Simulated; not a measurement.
Computed with DFT PBE, scalar-relativistic, plane waves, PAW. All cells share a 420 eV cutoff and Γ-centred k meshes spaced at most about 0.3 Å⁻¹ (about 0.25 or finer for metals, 2π included). Cells run with spin keep no moment; the others have no spin polarisation.

All energies are static (0 K, no zero-point motion).

Two forms of PdPtC4N4 were relaxed alike.

1.

Space group P-43m (No. 215). a = 6.020 Å, b = 6.020 Å, c = 6.020 Å, α = 90.00°, β = 90.00°, γ = 90.00°
| atom | site | symmetry | x | y | z |
| --- | --- | --- | --- | --- | --- |
| Pd | 1b | -43m | 0.5000 | 0.5000 | 0.5000 |
| Pt | 1a | -43m | 0.0000 | 0.0000 | 0.0000 |
| C | 4e | .3m | 0.1898 | 0.1898 | 0.1898 |
| N | 4e | .3m | 0.3032 | 0.3032 | 0.3032 |

2.

Space group P222 (No. 16). a = 5.267 Å, b = 5.400 Å, c = 6.511 Å, α = 90.00°, β = 90.00°, γ = 90.00°
```tsv
atom	site	symmetry	x	y	z
Pd	1b	222	0.5000	0.0000	0.0000
Pt	1g	222	0.0000	0.5000	0.5000
C	4u	1	0.2557	0.6163	0.7020
N	4u	1	0.3919	0.7483	0.7931
```

Question: Which would you expect to be lower, and how large is the difference?

Answer: Cell 2 is lower, by 262 meV/atom. Cell 1 has space group P-43m (No. 215), 21.8 Å³/atom and no gap on its mesh; cell 2 has space group P222 (No. 16), 18.5 Å³/atom and a gap of 0.98 eV. The shortest distance is 1.18 Å (C–N) in cell 1 and 1.17 Å (C–N) in cell 2. The denser one is the lower, and pressure would at first widen the difference. Even the lower one lies +0.57 eV/atom against the reference forms of the elements (uncorrected), so neither is stable at this level. In cell 1, around Pd lie 4 N at 2.05 Å; Pt has 4 C at 1.98 Å; C has 1 N at 1.18 Å and 1 Pt at 1.98 Å; N is surrounded by 1 C at 1.18 Å and 1 Pd at 2.05 Å. In cell 2, around Pd lie 4 N at 2.00 Å; around Pt lie 4 C at 1.98 Å; around C lie 1 N at 1.17 Å and 1 Pt at 1.98 Å; N is surrounded by 1 C at 1.17 Å and 1 Pd at 2.00 Å. Origin: cell 1, invented; cell 2, invented, then shaken at random and relaxed again. Shaken at random and relaxed again, cell 1 falls into cell 2, 262 meV/atom lower, so it is a saddle point or a shallow minimum.

These runs have no spin–orbit coupling, which can matter for Pt. Kohn–Sham gaps at this level usually fall short of measured ones. Cells without such a test can be saddle points.
